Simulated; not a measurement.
Single sheet of TaSO (a trial structure of the 1T type):

```
Ta O S
1.0
     3.18044    0.00000    0.00000
    -1.59022    2.75434    0.00000
     0.00000    0.00000   32.00000
Ta O S
1 1 1
Direct
  0.00000 0.00000 0.50600
  0.33333 0.66667 0.53849
  0.66667 0.33333 0.45551
```

Method: DFT PBE+D3(BJ), scalar-relativistic, plane waves, PAW. Plane waves to 420 eV, a k mesh through Γ of 15×15×1 on the computed 6-atom cell and Gaussian smearing (0.10 eV); no spin polarisation. No periodic images along c.

Two copies are stacked at this cell; shifts count in fractions of a and b, turns are about the origin, and heights relax. Binding counts from two free sheets, negative where bound; one atom of each layer keeps its place in the plane.

**Question.** Order the stackings from most to least strongly bound.
A. Upper layer shifted by (0, 0)
B. Upper layer turned by 180 degrees and shifted by (0, 0)
C. Upper layer shifted by (0.667, 0.333)
D. Upper layer turned by 180 degrees and shifted by (0.667, 0.333)
E. Upper layer shifted by (0.333, 0.667)
F. Upper layer turned by 180 degrees and shifted by (0.333, 0.667)
G. Upper layer shifted by (0.5, 0)
H. Upper layer turned by 180 degrees and shifted by (0.5, 0)

**Answer.** D (-30.6 meV/Å²), E (-30.3 meV/Å²), A (-29.7 meV/Å²), F (-29.0 meV/Å²), H (-28.5 meV/Å²), G (-26.4 meV/Å²), B (-23.0 meV/Å²), C (-22.8 meV/Å²).

Spin–orbit coupling is left out, which can shift energies with elements as heavy as these. Spin polarisation was left out, and a magnetic state may lie lower.

Wall time of the runs, where recorded: PBE+D3(BJ) cell relaxation (3 atoms), 2 min; PBE+D3(BJ) relaxation (8 runs, 6 atoms), 98 s to 6.5 min each. They ran on one thread (processor not recorded). The times give a sense of scale, and aren't a controlled comparison. The program was a development build.
